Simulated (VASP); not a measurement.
# EuO (Fm-3m) in VASP: further runs

Runs on EuO. Level: r2SCAN. Tasks: single point.

Program: VASP 6.6.1. These are calculated values, not measurements. Logs are shortened: lines on timing, memory, paths and dates and some standing lists are left out, and cuts for length are marked.

**Experimental background.**

A printed reference work, monograph reports, for a bulk crystal of EuO at 300 K: band gap 1.115 eV (optical).

How close the calculation comes is told below.

### Step 1. The cell of the first run

It takes space group Fm-3m (No. 225, cubic). The conventional cell has a = 5.048 Å, b = 5.048 Å, c = 5.048 Å, α = 90.00°, β = 90.00°, γ = 90.00°. Eu (site symmetry m-3m) has 6 O at 2.52 Å within 3.3 Å. Within 3.3 Å of O (site symmetry m-3m) lie 6 Eu at 2.52 Å.

### Step 2. Single point, r2SCAN, collinear spin, antiferromagnetic start

Contents of POSCAR:

```
EuO
1.0
   -2.5238312290     -2.5238312290      5.0476624580
   -5.0476624580     -2.5238312290      2.5238312290
   -2.5238312290     -5.0476624580      2.5238312290
Eu O
2 2
Direct
    0.0000000000      0.0000000000      0.0000000000
    0.5000000000      0.5000000000      0.5000000000
    1.2500000000     -0.7500000000     -0.7500000000
    1.7500000000     -0.2500000000     -0.2500000000
```

Contents of INCAR.step1:

```
ALGO = Normal
EDIFF = 1E-5
ENCUT = 800
GGA = PE
GGA_COMPAT = F
ISMEAR = 0
ISPIN = 2
KPAR = 4
LASPH = T
LCHARG = F
LMAXMIX = 6
LREAL = F
LWAVE = T
MAGMOM = 7 -7 0 0
NBANDS = 35
NELM = 200
PREC = Accurate
SIGMA = 0.05
```

Contents of INCAR.step2:

```
ALGO = Normal
EDIFF = 1E-6
ENCUT = 800
GGA_COMPAT = F
ISIF = 2
ISMEAR = 0
ISPIN = 2
ISTART = 1
KPAR = 4
LASPH = T
LCHARG = F
LMAXMIX = 6
LMIXTAU = T
LORBIT = 11
LREAL = F
LWAVE = F
MAGMOM = 7 -7 0 0
METAGGA = R2SCAN
NBANDS = 35
NELM = 200
PREC = Accurate
SIGMA = 0.05
```

Contents of KPOINTS:

```
k-points
0
Gamma
  8 8 8
```

Potentials or basis: VASP PAW PBE potentials, release 64 (Eu, O).

On the command line:

```
cat potpaw_PBE.64/Eu/POTCAR potpaw_PBE.64/O/POTCAR > POTCAR
cp INCAR.step1 INCAR
mpirun -np 4 vasp_std > vasp.out
cp INCAR.step2 INCAR
mpirun -np 4 vasp_std > vasp.out
```

OUTCAR:

```text
EDIFF = 1E-6
   ENCUT = 800
   ISIF = 2
   ISMEAR = 0
   ISPIN = 2
   ISTART = 1
   LASPH = T
   LORBIT = 11
   LREAL = F
   METAGGA = R2SCAN
   NELM = 200
   PREC = Accurate

 ion  position               nearest neighbor table
   1  0.000  0.000  0.000-   4 2.52   4 2.52   4 2.52   3 2.52   3 2.52   3 2.52
   2  0.500  0.500  0.500-   3 2.52   3 2.52   3 2.52   4 2.52   4 2.52   4 2.52
   3  0.250  0.250  0.250-   1 2.52   1 2.52   1 2.52   2 2.52   2 2.52   2 2.52
   4  0.750  0.750  0.750-   2 2.52   2 2.52   2 2.52   1 2.52   1 2.52   1 2.52

  LATTYP: Found a trigonal (rhomboedric) cell.
 ALAT       =     6.1820987080
 COS(alpha) =     0.8333333333

  Lattice vectors:

 A1 = (  -2.5238312290,  -2.5238312290,   5.0476624580)
 A2 = (  -5.0476624580,  -2.5238312290,   2.5238312290)
 A3 = (  -2.5238312290,  -5.0476624580,   2.5238312290)

Analysis of symmetry for initial positions (statically):
=====================================================================
 Subroutine PRICEL returns following result:

  LATTYP: Found a face centered cubic cell.
 ALAT       =     5.0476624580
[... 12 lines left out ...]
 Subroutine GETGRP returns: Found 12 space group operations
 (whereof 12 operations were pure point group operations)
 out of a pool of 12 trial point group operations.

The static configuration has the point symmetry D_3d.

Analysis of symmetry for dynamics (positions and initial velocities):
=====================================================================
 Subroutine PRICEL returns following result:

  LATTYP: Found a face centered cubic cell.
 ALAT       =     5.0476624580
[... 12 lines left out ...]
 Subroutine GETGRP returns: Found 12 space group operations
 (whereof 12 operations were pure point group operations)
 out of a pool of 12 trial point group operations.

The dynamic configuration has the point symmetry D_3d.

Analysis of structural, dynamic, and magnetic symmetry:
=====================================================================
 Subroutine PRICEL returns following result:

  LATTYP: Found a face centered cubic cell.
 ALAT       =     5.0476624580
[... 12 lines left out ...]
 Subroutine GETGRP returns: Found 12 space group operations
 (whereof 12 operations were pure point group operations)
 out of a pool of 12 trial point group operations.

The overall configuration has the point symmetry D_3d.

 Subroutine INISYM returns: Found 12 space group operations
 (whereof 12 operations are pure point group operations),
 and found     2 'primitive' translations

----------------------------------------------------------------------------------------

                                     Primitive cell

  volume of cell :      32.1522

  direct lattice vectors                    reciprocal lattice vectors
     2.523831229 -2.523831229  0.000000000     0.198111504 -0.198111504  0.198111504
     0.000000000 -2.523831229 -2.523831229    -0.198111504 -0.198111504 -0.198111504
     2.523831229  0.000000000 -2.523831229     0.198111504  0.198111504 -0.198111504

  length of vectors
     3.569236353  3.569236353  3.569236353     0.343139190  0.343139190  0.343139190

  position of ions in fractional coordinates (direct lattice)
     0.000000000  0.000000000  0.000000000
     0.500000000  0.500000000  0.500000000

  ion indices of the primitive-cell ions
   primitive index   ion index
                 1           1
                 2           3

----------------------------------------------------------------------------------------

 KPOINTS: k-points

Automatic generation of k-mesh.
 Grid dimensions read from file:
 generate k-points for:    8    8    8

 Generating k-lattice:

  Cartesian coordinates                     Fractional coordinates (reciprocal lattice)
     0.012381969  0.012381969  0.037145907     0.125000000  0.000000000  0.000000000
    -0.037145907  0.012381969 -0.012381969     0.000000000  0.125000000  0.000000000
     0.012381969 -0.037145907 -0.012381969     0.000000000  0.000000000  0.125000000

  Length of vectors
     0.041066345  0.041066345  0.041066345

  Shift w.r.t. Gamma in fractional coordinates (k-lattice)
     0.000000000  0.000000000  0.000000000

 Subroutine IBZKPT returns following result:
 ===========================================

 Found     65 irreducible k-points:

 Following reciprocal coordinates:
            Coordinates               Weight
  0.000000  0.000000  0.000000      1.000000
  0.125000 -0.000000 -0.000000      6.000000
  0.250000 -0.000000 -0.000000      6.000000
  0.375000 -0.000000 -0.000000      6.000000
  0.500000 -0.000000 -0.000000      3.000000
  0.125000  0.125000  0.000000      6.000000
[... 16 lines left out ...]
  0.250000  0.125000  0.125000      6.000000
  0.375000  0.125000  0.125000      6.000000
 [... further k-points ...]
   k-points           NKPTS =     65   k-points in BZ     NKDIM =     65   number of bands    NBANDS=     35
   number of dos      NEDOS =    301   number of ions     NIONS =      4
   total plane-waves  NPLWV = 216000
   dimension x,y,z NGX =    60 NGY =   60 NGZ =   60
   dimension x,y,z NGXF=   120 NGYF=  120 NGZF=  120
   ions per type =               2   2
   NGX,Y,Z   is equivalent  to a cutoff of  16.13, 16.13, 16.13 a.u.
   NGXF,Y,Z  is equivalent  to a cutoff of  32.27, 32.27, 32.27 a.u.
 SYSTEM =  unknown system
   PREC   = accura    normal or accurate (medium, high low for compatibility)
   ISTART =      1    job   : 0-new  1-cont  2-samecut
   ICHARG =      0    charge: 1-file 2-atom 10-const
   ISPIN  =      2    spin polarized calculation?
   LNONCOLLINEAR =      F non collinear calculations
   LSORBIT =      F    spin-orbit coupling
   LASPH  =      T    aspherical Exc in radial PAW
   ENCUT  =  800.0 eV  58.80 Ry    7.67 a.u.  14.26 14.26 14.26*2*pi/ulx,y,z
   NELM   =    200;   NELMIN=  2; NELMDL=  0     # of ELM steps
   EDIFF  = 0.1E-05   stopping-criterion for ELM
   LREAL  =      F    real-space projection
   EDIFFG = 0.1E-04   stopping-criterion for IOM
   NSW    =      0    number of steps for IOM
   IBRION =     -1    ionic relax: 0-MD 1-quasi-New 2-CG
   NFREE  =      0    steps in history (QN), initial steepest desc. (CG)
   ISIF   =      2    stress and relaxation
   ISYM   =      2    0-nonsym 1-usesym 2-fastsym
   POTIM  = 0.5000    time-step for ionic-motion
   TEBEG  =    0.0;   TEEND  =   0.0 temperature during run
   PSTRESS=    0.0 pullay stress
   NELECT =      46.0000    total number of electrons
   NUPDOWN=      -1.0000    fix difference up-down
   EMIN   =  10.00;   EMAX   =-10.00  energy-range for DOS
   EFERMI =   0.00;   METHOD = LEGACY
   ISMEAR =     0;   SIGMA  =   0.05  broadening in eV -4-tet -1-fermi 0-gaus
   EFERMI_NEDOS =   21; number of points for ismear=-14 and -15
   IALGO  =     38    algorithm
   IMIX   =      4    mixing-type and parameters
     AMIX     =   0.40;   BMIX     =  1.00
     AMIX_MAG =   1.60;   BMIX_MAG =  1.00
  volume/ion in A,a.u.               =      16.08       108.49
  Fermi-wavevector in a.u.,A,eV,Ry     =   1.464133  2.766810 29.166603  2.143685
  Thomas-Fermi vector in A             =   2.580145
   LORBIT       =     11    0 simple, 1 ext, 2 COOP (PROOUT), +10 PAW based schemes
   METAGGA = R2SCAN    functional components
   LHFCALC =     F    Hartree Fock is set to
   AEXX    =    0.0000 exact exchange contribution
   IVDW    =     0    specifies the selected vdW correction
   LEPSILON=     F    determine dielectric tensor
   LRPA    =     F    only Hartree local field effects (RPA)
 spin polarized calculation
 Gauss-broadening in eV      SIGMA  =   0.05
  energy-cutoff  :      800.00
  volume of cell :       64.30
 maximum number of plane-waves:      3336
 NGX is ok and might be reduce to    60

 number of electron      46.0000000 magnetization      -0.0000000

 number of electron      46.0000000 magnetization       0.0000000

 Free energy of the ion-electron system (eV)
  ---------------------------------------------------
  ext. energy  EPLUGINS =         0.00000000
  ---------------------------------------------------
  free energy    TOTEN  =      -103.53893634 eV

  energy without entropy =     -103.53332156  energy(sigma->0) =     -103.53612895

 E-fermi :   4.9897     XC(G=0): -11.7457

 val. band max:        4.9891120171   @ k =   0.1250   0.1250   0.1250
 cond. band min:       4.9972298755   @ k =   0.0000   0.0000   0.0000
 fundamental gap:      0.0081178584
 Fermi energy:         4.9896791338

 spin component 1

 k-point     1 :       0.0000    0.0000    0.0000
  band No.  band energies     occupation
      1     -37.8118      1.00000
      2     -34.2349      1.00000
      3     -17.4105      1.00000
      4     -15.6501      1.00000
      5     -15.6501      1.00000
      6     -15.1521      1.00000
[... 901 lines left out ...]
     34      11.1317      0.00000
     35      11.2579      0.00000

 [... further k-points ...]

 spin component 2

 k-point     1 :       0.0000    0.0000    0.0000
  band No.  band energies     occupation
      1     -37.8118      1.00000
      2     -34.2349      1.00000
      3     -17.4105      1.00000
      4     -15.6501      1.00000
      5     -15.6501      1.00000
      6     -15.1521      1.00000
[... 901 lines left out ...]
     34      11.1360      0.00000
     35      11.2534      0.00000

 [... further k-points ...]

------------------------ aborting loop because EDIFF is reached ----------------------------------------

  FORCE on cell =-STRESS in cart. coord.  units (eV):
  Direction    XX          YY          ZZ          XY          YZ          ZX
  --------------------------------------------------------------------------------------
  -------------------------------------------------------------------------------------
  Total       -0.1407482     -0.1407482     -0.1407482      0.1622598     -0.1622598     -0.1622598
  in kB       -3.5068117     -3.5068117     -3.5068117      4.0427841     -4.0427841     -4.0427841
  external PRESSURE =      -3.5068117 kB  Pullay stress =       0.0000000 kB

 VOLUME and BASIS-vectors are now :
 -----------------------------------------------------------------------------
  energy-cutoff  :      800.00
  volume of cell :       64.30
      direct lattice vectors                 reciprocal lattice vectors
    -2.523831229 -2.523831229  5.047662458     0.099055752  0.099055752  0.297167256
    -5.047662458 -2.523831229  2.523831229    -0.297167256  0.099055752 -0.099055752
    -2.523831229 -5.047662458  2.523831229     0.099055752 -0.297167256 -0.099055752

 POSITION                                       TOTAL-FORCE (eV/Angst)
 -----------------------------------------------------------------------------------
      0.00000      0.00000      0.00000        -0.000000     -0.000000      0.000000
     -5.04766     -5.04766      5.04766        -0.000000     -0.000000      0.000000
     -2.52383     -2.52383      2.52383         0.000000      0.000000      0.000000
     -7.57149     -7.57149      7.57149        -0.000000     -0.000000     -0.000000
 -----------------------------------------------------------------------------------
    total drift:                               -0.000000     -0.000000     -0.000000

  FREE ENERGIE OF THE ION-ELECTRON SYSTEM (eV)
  ---------------------------------------------------
  free  energy   TOTEN  =      -103.5389363379 eV

  energy  without entropy=     -103.5333215609  energy(sigma->0) =     -103.53612895

 total charge

# of ion       s       p       d       f       tot
--------------------------------------------------
    1        2.040   5.819   0.388   6.641  14.888
    2        2.040   5.819   0.388   6.641  14.888
    3        1.555   3.448   0.000   0.000   5.003
    4        1.555   3.448   0.000   0.000   5.003
--------------------------------------------------
tot          7.191  18.535   0.775  13.283  39.784

 magnetization (x)

# of ion       s       p       d       f       tot
--------------------------------------------------
    1       -0.024  -0.183   0.067   6.584   6.443
    2        0.024   0.183  -0.067  -6.584  -6.443
    3        0.000   0.000   0.000   0.000   0.000
    4        0.000   0.000   0.000   0.000   0.000
--------------------------------------------------
tot          0.000  -0.000   0.000   0.000  -0.000
```

Wall time 54 min (4 MPI ranks of Oxide Virtual Turin-like, shared host); peak memory 1.1 GiB.

The run converged, but its numbers aren't listed here, since they failed a check.

Caveat: the result breaks the symmetry of the cell; the PAW data sets were made with another functional, which shifts forces and pressure a little; spin-orbit coupling is left out, which moves the levels of the heavy elements; semilocal functionals describe open f shells poorly, which spoils levels, moments and volumes.

(Part 1 of 2 ends here.)
